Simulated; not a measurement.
BeH$_{2}$ (Im-3m)

Level of theory: DFT PBE, scalar-relativistic, plane waves, PAW.

Cutoff 420 eV; k points 4×4×4 on the computed 18-atom cell (Γ-centred); Gaussian smearing, width 0.02 eV; no spin polarisation.

The structure is relaxed at this level of theory with its symmetry kept, and needn't be the ground state of this composition.

```xyz
18
Lattice="-3.8585 3.8585 3.8585 3.8585 -3.8585 3.8585 3.8585 3.8585 -3.8585" Properties=species:S:1:pos:R:3 pbc="T T T"
Be    1.9292    0.0000    3.8585
Be    0.0000    3.8585    1.9292
Be    0.0000    1.9292    3.8585
Be    1.9292    3.8585    0.0000
Be    3.8585    0.0000    1.9292
Be    3.8585    1.9292    0.0000
H    -1.2250    3.8585    1.2250
H     1.2250    1.2250    3.8585
H     2.6334    0.0000    2.6334
H     1.2250   -1.2250    3.8585
H     0.0000    2.6334    2.6334
H     1.2250    3.8585    1.2250
H     3.8585    1.2250   -1.2250
H    -1.2250    1.2250    3.8585
H     3.8585   -1.2250    1.2250
H     1.2250    3.8585   -1.2250
H     2.6334    2.6334    0.0000
H     3.8585    1.2250    1.2250
```

```json
{"Space group": "Im-3m (No. 229)", "Volume per atom": "12.77 Å³", "Formation energy from the elements' standard states (uncorrected)": "-0.013 eV/atom", "Kohn–Sham band gap": "5.80 eV", "Orbital (Löwdin) character of the top 1 eV of the valence band": "H 1s 92 %, unprojected 7 %"}
```

The cell was found from a structure generator's guess, not taken from experiment. Kohn–Sham gaps at this level usually fall short of measured ones.

Wall times with 18 atoms in the input, where recorded: PBE cell relaxation, 14 s; PBE single point, 37 s. They ran on one thread of Arm Neoverse V1. Launch command: `dft run input.yaml --threads 1 --pin off --max-ram 2048MiB --backend cpu --events-out ev --progress --plain --runs-dir out`. The times give a sense of scale, and aren't a controlled comparison. The hosts were shared, so the times are rough. The program was a development build.
